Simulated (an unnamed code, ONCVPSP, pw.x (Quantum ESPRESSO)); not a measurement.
**Equation-of-state test of one ONCV potential (Si)**

| Property | Result |
| --- | --- |
| Element | Si |
| Generator | ONCVPSP 4.0.1.1 (patched build) |
| Type | optimised norm-conserving Vanderbilt (ONCV) |
| Functional | PBE |
| Relativity | scalar-relativistic |
| Frozen core | [Ne] |
| Valence charge | 4 |
| Reference configuration | 3s2 3p2 |
| Partial waves | 3s: rc 1.35 bohr, ncon 3, nbas 7, qcut 4.5 1/bohr, 1 projector; 3p: rc 1.70 bohr, ncon 3, nbas 7, qcut 5.8 1/bohr, 2 projectors, debl 2 Ha; d scattering state at 0.04 Ha: rc 1.30 bohr, ncon 4, nbas 8, qcut 6.9 1/bohr, local |
| Local potential | the d channel |
| Core correction | Teter function fitted to the true core (icmod 2), fcfact 0.35 |

Crystal test: fcc Si in pw.x 7.5, no spin, 15³ k-points, Fermi–Dirac smearing 0.01 Ry, cutoffs 110/440 Ry. The lattice is a test structure that the element need not adopt, and mesh and smearing are coarse.

pw.x input:

```
&control
  calculation='scf', prefix='x', pseudo_dir='./', outdir='./tmp', tstress=.true., disk_io='none'
/
&system
  ibrav=0, nat=1, ntyp=1, ecutwfc=110, ecutrho=440, nbnd=9,
  occupations='smearing', smearing='fd', degauss=0.01
/
&electrons
  conv_thr=1e-09, mixing_beta=0.4, electron_maxstep=70
/
ATOMIC_SPECIES
Si 1.0 Si.UPF
CELL_PARAMETERS angstrom
  0.00000000 1.93209559 1.93209559
  1.93209559 0.00000000 1.93209559
  1.93209559 1.93209559 0.00000000
ATOMIC_POSITIONS crystal
Si 0.0000 0.0000 0.0000
K_POINTS automatic
15 15 15 0 0 0
```

```bash
pw.x < Si.scf.in > Si.scf.out
```

Question: How does the run end?

Answer: It converges; the pressure is -0.06 GPa against 0.32 GPa from all-electron LAPW. The generator flags a localised state at positive energy (s at 40 eV). The log shows:

```
     charge density cutoff     =     440.0000  Ry
     scf convergence threshold =      1.0E-09
     Exchange-correlation= PBE
     number of k points=   120  Fermi-Dirac smearing, width (Ry)=  0.0100
     iteration #  1     ecut=   110.00 Ry     beta= 0.40
     total energy              =      -9.61063917 Ry
     estimated scf accuracy    <       0.00412163 Ry
     iteration #  2     ecut=   110.00 Ry     beta= 0.40
     total energy              =      -9.61018955 Ry
     estimated scf accuracy    <       0.00123040 Ry
     iteration #  3     ecut=   110.00 Ry     beta= 0.40
     total energy              =      -9.61025812 Ry
     estimated scf accuracy    <       0.00000407 Ry
     iteration #  4     ecut=   110.00 Ry     beta= 0.40
     total energy              =      -9.61026167 Ry
     estimated scf accuracy    <       0.00000003 Ry
     iteration #  5     ecut=   110.00 Ry     beta= 0.40
     total energy              =      -9.61026168 Ry
     estimated scf accuracy    <       0.00000003 Ry
     iteration #  6     ecut=   110.00 Ry     beta= 0.40
     total energy              =      -9.61026168 Ry
     estimated scf accuracy    <          3.7E-09 Ry
     iteration #  7     ecut=   110.00 Ry     beta= 0.40
     total energy              =      -9.61026168 Ry
     estimated scf accuracy    <          1.7E-09 Ry
     iteration #  8     ecut=   110.00 Ry     beta= 0.40
     the Fermi energy is    10.7728 ev
!    total energy              =      -9.61026168 Ry
     estimated scf accuracy    <          3.4E-10 Ry
     smearing contrib. (-TS)   =      -0.00201931 Ry
     The total energy is F=E-TS. E is the sum of the following terms:
     one-electron contribution =       4.73867650 Ry
     hartree contribution      =       0.03066513 Ry
     xc contribution           =      -4.33168550 Ry
     ewald contribution        =     -10.04589850 Ry
     convergence has been achieved in   8 iterations
          total   stress  (Ry/bohr**3)                   (kbar)     P=       -0.60
     Message from routine punch:
     Nothing written, as per user request (disk_io='none')
```

Timing: one of the runs behind this, made with ONCVPSP, took 3.7 s (wall time) on one thread of Arm Neoverse N1. The command was `oncvpsp.x < Si.dat > Si.out`. The host was shared, so the time is rough.
